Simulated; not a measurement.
Equation of state of titanium, bcc

The calculation used DFT, PBE, plane waves (420 eV) with PAW, scalar-relativistic.

The cell is scaled uniformly from the relaxed one, with fractional coordinates and shape fixed. Energies are extrapolated to zero smearing, pressures are those at the given smearing. Magnetic state: spin not included.

| V (Å³/atom) | E − E₀ (meV/atom) | P (GPa) |
| --- | --- | --- |
| 15.248 | 91.3 | 16.54 |
| 15.941 | 36.4 | 10.01 |
| 16.634 | 7.4 | 4.53 |
| 17.327 | 0.1 | -0.06 |
| 18.020 | 11.0 | -3.90 |
| 18.713 | 37.0 | -7.11 |
| 19.406 | 75.7 | -9.79 |

Problem. Fit a third-order Birch-Murnaghan equation.

Solution. V₀ = 17.24 Å³/atom, B₀ = 106 GPa, B₀′ = 3.4.

Timing: 7 timed runs behind this (PBE equation of state) took 1.6 to 2.4 s of wall time each (median 2 s), on one thread (processor not recorded). The program was a development build.
